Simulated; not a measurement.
**WCl6 with Sb replacing W: Gradients around a point defect**

Defect: Sb replacing W, cell charge -1, 28 atoms; a supercell of WCl6 (space group R-3) built from a structure deposited in the COD, with the ions relaxed around the defect (PBE).

Space group R-3:H (No. 148); a = 12.1760, c = 16.6800 Å, γ = 120.00°.

| site | Wyckoff | site symmetry | x | y | z |
| --- | --- | --- | --- | --- | --- |
| Sb | 3a | -3. | 0.0000 | 0.0000 | 0.0000 |
| W | 9e | -1 | 0.1667 | 0.8333 | 0.3333 |
| Cl5 | 18f | 1 | 0.1645 | 0.9865 | 0.4133 |
| Cl6 | 18f | 1 | 0.6659 | 0.4940 | 0.4167 |
| Cl7 | 18f | 1 | 0.8288 | 0.8194 | 0.7447 |
| Cl8 | 18f | 1 | 0.6610 | 0.9830 | 0.4140 |

One atom of each set is listed; the run and its k-mesh use a cell of 28 atoms with edges of 8.96, 8.96, 8.96 Å.

Method: Kohn–Sham DFT, r2SCAN, plane waves and PAW, scalar-relativistic, 500 eV cutoff, Γ-centred 2×2×2 k-points, Fermi–Dirac smearing 0.01 eV, cell charge -1.

C_Q = eQV_zz/h, which is 24.18 MHz for Q = 1 b and V_zz = 10²¹ V/m²; η = (V_xx − V_yy)/V_zz.

Moments used: Q(121Sb) = -543.0 mb; Q(35Cl) = -81.12 mb. A dash for C_Q marks nuclei without such a moment.

The last gradient column comes from a run on the pure host: its own cell of 7 atoms at the same lattice, r2SCAN, 7×7×7 k-points, ions relaxed with PBE. Small differences can come from the two k-meshes. The host run has forces up to 0.2 eV/Å, so its positions are off equilibrium and its gradients hang on them.

Q: What gradients do the nuclei at and around the defect feel?

A: The run is not spin-polarised.

| site | atoms alike | distance (Å) | V_zz (10²¹ V/m²) | η | C_Q (MHz) | V_zz (η) in the pure host |
| --- | --- | --- | --- | --- | --- | --- |
| Sb | 1 | 0.00 | -0.040 | 0.00 | 0.525 | W -0.087 (0.00) |
| Cl6 | 6 | 2.40 | 25.3 | 0.02 | -49.6 | 10.13 (0.04) |
| Cl8 | 6 | 4.44 | 9.77 | 0.13 | -19.2 | 10.13 (0.04) |
| Cl7 | 6 | 4.77 | 9.70 | 0.10 | -19.0 | 10.13 (0.04) |
| Cl5 | 6 | 5.58 | 10.66 | 0.06 | -20.9 | 10.13 (0.04) |
| W | 3 | 6.09 | 4.23 | 0.02 | – | -0.087 (0.00) |

Against the pure host, among the host's own atoms, the gradient tensor moves most on Cl6 at 2.40 Å, by 15.14 along its most changed direction (V_zz from 10.13 to 25.3); on W, the farthest listed (6.09 Å), it moves by 4.23. On W the largest value lies along another axis than in the host, so the two V_zz can't be compared directly.

The impurity has 6 Cl at 2.40 Å.

The defect repeats with the cell of 28 atoms, so it feels its images. W lies about as near to a second image as to the first, so V_zz and η there (zeros too) aren't those beside a lone defect. The relaxation keeps the site symmetry -3 of the start, so the impurity can't leave its site; a start off the site could end lower. A uniform background compensates the cell's charge. Without spin–orbit coupling the gradients at and beside W can be off by some per cent, at some sites by more. At these positions the forces reach 0.2 eV/Å with r2SCAN.

Hardware: 1 thread of Arm Neoverse V1 (aarch64; 8 cores open to the job, memory cap 3.0 GiB, no GPU), a shared host with a load of 0.3 a core. Wall time 1.8 min, CPU time 1.8 min, peak memory 2.6 GiB.
